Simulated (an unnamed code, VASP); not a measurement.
Pt: VASP beside the unnamed code

```
Pt
1.0
     0.00000    1.98556   -1.98556
    -1.98556    0.00000    1.98556
     3.97112    3.97112    3.97112
Pt
3
Direct
  0.00000 0.00000 0.00000
  0.33333 0.66667 0.33333
  0.66667 0.33333 0.66667
```

Alike in both runs: task single point; functional PBE; k mesh 13 × 13 × 5; occupations fermi-dirac, width 0.08 eV; no spin polarisation.

|  | VASP | unnamed code |
| --- | --- | --- |
| version | VASP 6.6.1 | unnamed code |
| potentials or method | VASP PAW PBE potentials, release 64 (Pt), cutoff 520 eV | all-electron LAPW, scalar-relativistic |

VASP gave:

- pressure (GPa): -0.5

Estimate the unnamed code's values.

pressure (GPa): 0.0.

The unnamed code ran all-electron here, so the differences hold the error of VASP's frozen core and of both bases.

Caveats: the run breaks the cell's symmetry a little (VASP). The runs have no spin-orbit coupling, so splittings on Pt are missing.

How long it took:

- unnamed code: 109 s of wall time on 1 thread of an Arm Neoverse V2, started by `dft run input.yaml --threads 1 --pin off --max-ram 3584MiB --backend cpu --events-out ev --progress --plain --runs-dir out`.

Each run was timed once on a host shared with other jobs, which can slow it. A run may also have computed things that aren't shown. The unnamed code was a development build.
